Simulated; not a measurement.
Trial structure types under relaxation

Method: DFT PBE, scalar-relativistic, plane waves, PAW. Settings: cutoff 420 eV, Γ-centred meshes no coarser than 0.19 Å⁻¹ for metals and 0.3 Å⁻¹ for insulators (2π included), Gaussian smearing.

Each formula is placed on the named type at a guessed volume, then cell and atoms relax at zero pressure without lowering the symmetry. Keeping the type says nothing about stability against other structures or lower symmetry. Neighbours of unlike kind are counted within 25 % of the shortest distance of their pair. The atoms listed around a site end at a clear gap in distance instead, so their number can differ.

Spin–orbit coupling is left out.

Problem. Does BaB keep the CoSn type (P6/mmm, No. 191), with Ba for Co, B for Sn?

Solution. No. It keeps the space group, but the neighbours change from Ba 6 B; B 6 Ba to Ba 4 B; B 4 Ba, with a = 7.487 Å, c = 4.033 Å. Ba has 4 B at 2.96 Å; B on Wyckoff site a (1 atom of the primitive cell) is coordinated by 6 Ba at 3.74 Å and 2 B at 4.03 Å (next B at 4.77 Å); B on Wyckoff site d (2 atoms of the primitive cell) has 6 Ba at 2.96 Å.

Problem. WBr3 on the Li3N type (P6/mmm, No. 191), with W for N, Br for Li: does the type hold?

Solution. Yes: a = 5.018 Å, c = 5.266 Å. W is coordinated by 2 Br at 2.63 Å and 6 Br at 2.90 Å; Br on Wyckoff site b (1 atom of the primitive cell) is coordinated by 2 W at 2.63 Å; Br on Wyckoff site c (2 atoms of the primitive cell) is coordinated by 3 Br at 2.90 Å and 3 W at 2.90 Å. It keeps a net moment of 0.75 μB per atom.

Problem. Does BAu keep the GeS type (Pnma, No. 62), with B for Ge, Au for S?

Solution. No. It keeps the space group, but the neighbours change from B 3 Au; Au 3 B to B 4 Au; Au 4 B, with a = 8.053 Å, b = 3.123 Å, c = 4.753 Å. Around B lie 2 B at 1.65 Å; around Au lie 2 B at 2.27–2.36 Å and 2 B at 2.53 Å (next Au at 2.88 Å).

Problem. IrPt2 on the MoSi2 (C11b) type (I4/mmm, No. 139), with Ir for Mo, Pt for Si: does the type hold?

Solution. Yes: a = 3.382 Å, c = 8.124 Å. Ir is coordinated by 10 Pt at 2.73–2.74 Å and 4 Ir at 3.38 Å; Pt has 5 Pt at 2.67–2.77 Å, 5 Ir at 2.73–2.74 Å and 4 Pt at 3.38 Å.

Cost: 4 runs of about 15 core-minutes in all, on Intel Xeon Platinum 8488C (Sapphire Rapids), Intel Xeon Platinum 8259CL (Skylake/Cascade Lake), Arm Neoverse V2 (shared hosts).